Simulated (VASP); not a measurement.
# CdSe, band structure: which settings are enough?

CdSe, P6_3mc (no. 186), 4 atoms in the cell. TB-mBJ; PAW potentials Cd, Se (PBE set). VASP 6.6.1.

Wanted: band energies at the path's corners within 0.006 eV; gap on the path within 0.003 eV.

What the run is for: bands; Route: KPOINTS_OPT.

Caution: the series after EDIFF ran at its loose choice, so their scatter is partly unfinished convergence.

Band energies at the path's corners: the two highest filled and two next bands alone, counted from the valence top.

POSCAR:
```
CdSe
1.0
    4.3000000000      0.0000000000      0.0000000000
   -2.1500000000      3.7239092363      0.0000000000
    0.0000000000      0.0000000000      7.0200000000
Cd Se
2 2
Direct
    0.6666666667      0.3333333333      0.5000000000
    0.3333333333      0.6666666667      0.0000000000
    0.6666666667      0.3333333333      0.8850000000
    0.3333333333      0.6666666667      0.3850000000
```

The series start from Plane-wave cutoff (eV): 320; k-point mesh: 5 × 5 × 3; k points a path segment: 12; Electronic threshold (eV): 1e-6; Precision mode (PREC): Accurate; Aspherical gradient terms in the spheres (LASPH): yes. Each series keeps the choices made before it, and each single choice may use up half of a tolerance. Times cover all steps of a run.

## Plane-wave cutoff (eV)

| Plane-wave cutoff (eV) | Band energies at the path's corners, largest deviation (eV) | Gap on the path (eV) | Time (s) |
|---|---|---|---|
| 220 | 0.2099 | 2.1897 | 88 |
| 280 | 0.0107 | 2.0550 | 112 |
| 320 | 0.0067 | 2.0510 | 154 |
| 360 | 0.0019 | 2.0457 | 181 |
| 440 | 0.0034 | 2.0453 | 234 |
| 550 (reference) | 0.0000 | 2.0443 | 332 |

Chosen: 550; the next looser run is off by more than half of the tolerance, so convergence isn't shown beyond this value.

## k-point mesh

| k-point mesh | Band energies at the path's corners, largest deviation (eV) | Gap on the path (eV) | Time (s) |
|---|---|---|---|
| 2 × 2 × 1 | 0.1698 | 2.1694 | 210 |
| 3 × 3 × 2 | 0.0471 | 2.0834 | 269 |
| 4 × 4 × 2 | 0.0122 | 2.0526 | 310 |
| 5 × 5 × 3 | 0.0035 | 2.0443 | 332 |
| 6 × 6 × 3 | 0.0014 | 2.0422 | 372 |
| 8 × 8 × 4 | 0.0001 | 2.0409 | 529 |
| 9 × 9 × 5 (reference) | 0.0000 | 2.0408 | 555 |

Chosen: 6 × 6 × 3, the loosest value from which every tighter one stays within half of the tolerance.

## k points a path segment

| k points a path segment | Band energies at the path's corners, largest deviation (eV) | Gap on the path (eV) | Time (s) |
|---|---|---|---|
| 5 | 0.0000 | 2.0422 | 260 |
| 8 | 0.0000 | 2.0422 | 308 |
| 12 | 0.0000 | 2.0422 | 372 |
| 20 | 0.0000 | 2.0422 | 480 |
| 32 (reference) | 0.0000 | 2.0422 | 645 |

Chosen: 5.

## Electronic threshold (eV)

| Electronic threshold (eV) | Band energies at the path's corners, largest deviation (eV) | Gap on the path (eV) | Time (s) |
|---|---|---|---|
| 0.001 | 0.0007 | 2.0432 | 178 |
| 0.0001 | 0.0001 | 2.0423 | 219 |
| 1e-5 | 0.0002 | 2.0422 | 212 |
| 1e-6 | 0.0000 | 2.0422 | 260 |
| 1e-7 (reference) | 0.0000 | 2.0422 | 280 |

Chosen: 0.001.

## Precision mode (PREC)

| Precision mode (PREC) | Band energies at the path's corners, largest deviation (eV) | Gap on the path (eV) | Time (s) |
|---|---|---|---|
| SingleN | 0.4488 | 1.5941 | 92 |
| Normal | 0.0063 | 2.0476 | 100 |
| Accurate (reference) | 0.0000 | 2.0432 | 178 |

Chosen: Accurate; the one before it in the list is off by more than half of the tolerance.

## Aspherical gradient terms in the spheres (LASPH)

| Aspherical gradient terms in the spheres (LASPH) | Band energies at the path's corners, largest deviation (eV) | Gap on the path (eV) | Time (s) |
|---|---|---|---|
| yes | 0.0000 | 2.0432 | 178 |
| no | 0.0074 | 2.0358 | 153 |

Chosen: yes; no other choice that stays within half of the tolerance saves 30 % of the time.

## All choices together

| Input | Band energies at the path's corners, largest deviation (eV) | Gap on the path (eV) |
|---|---|---|
| the program's defaults (naive) | 0.0503 | 2.0879 |
| chosen settings | 0.0021 | 2.0432 |
| reference settings throughout | 0.0000 | 2.0408 |

The chosen settings stay within the tolerance of the reference run, but the reference itself isn't shown to be converged in: Plane-wave cutoff (eV).

## The input

INCAR.step1:
```
  ISMEAR = 0
  SIGMA = 0.03
  LWAVE = T
  LCHARG = F
  NBANDS = 32
  PREC = Accurate
  LASPH = T
  LREAL = F
  ALGO = Normal
  EDIFF = 0.001
  NELM = 120
  GGA_COMPAT = F
  ENCUT = 550
  EFERMI = MIDGAP
  GGA = PE
```

INCAR.step2, as INCAR.step1 but for:
```
- LWAVE = T
- GGA = PE
+ METAGGA = MBJ
+ LWAVE = F
+ LMIXTAU = T
+ ISTART = 1
```

KPOINTS:
```
Automatic mesh
0
Gamma
  6 6 3
  0 0 0
```

KPOINTS_OPT:
```
path GMKGALHA,LM,KH
5
line-mode
reciprocal
 0.0000000000  0.0000000000  0.0000000000  G
 0.5000000000  0.0000000000  0.0000000000  M

 0.5000000000  0.0000000000  0.0000000000  M
 0.3333333333  0.3333333333  0.0000000000  K

 0.3333333333  0.3333333333  0.0000000000  K
 0.0000000000  0.0000000000  0.0000000000  G

 0.0000000000  0.0000000000  0.0000000000  G
 0.0000000000  0.0000000000  0.5000000000  A

 0.0000000000  0.0000000000  0.5000000000  A
 0.5000000000  0.0000000000  0.5000000000  L

 0.5000000000  0.0000000000  0.5000000000  L
 0.3333333333  0.3333333333  0.5000000000  H

 0.3333333333  0.3333333333  0.5000000000  H
 0.0000000000  0.0000000000  0.5000000000  A

 0.5000000000  0.0000000000  0.5000000000  L
 0.5000000000  0.0000000000  0.0000000000  M

 0.3333333333  0.3333333333  0.0000000000  K
 0.3333333333  0.3333333333  0.5000000000  H
```

Commands (each step's output is kept before the next begins):
```
cat potpaw_PBE.64/Cd/POTCAR potpaw_PBE.64/Se/POTCAR > POTCAR
cp INCAR.step1 INCAR
mpirun -np 1 vasp_std > vasp.out
cp INCAR.step2 INCAR
mpirun -np 1 vasp_std > vasp.out
```

Limits: 5 points a segment give these numbers, but are too few to draw the bands.

The chosen input took VASP 6.6.1 178 s on 1 core (Intel Xeon Platinum 8488C (Sapphire Rapids)), a shared host.

## An input that fails: tetrahedra on too few k points

VASP's message: IBZKPT: tetrahedron method fails for NKPT<4. NKPT = 1.

k mesh: 5 × 5 × 3 becomes 1 × 1 × 1.

Changes against the starting input:
```
- ISMEAR = 0
- NELM = 120
+ ISMEAR = -5
+ NELM = 85
```
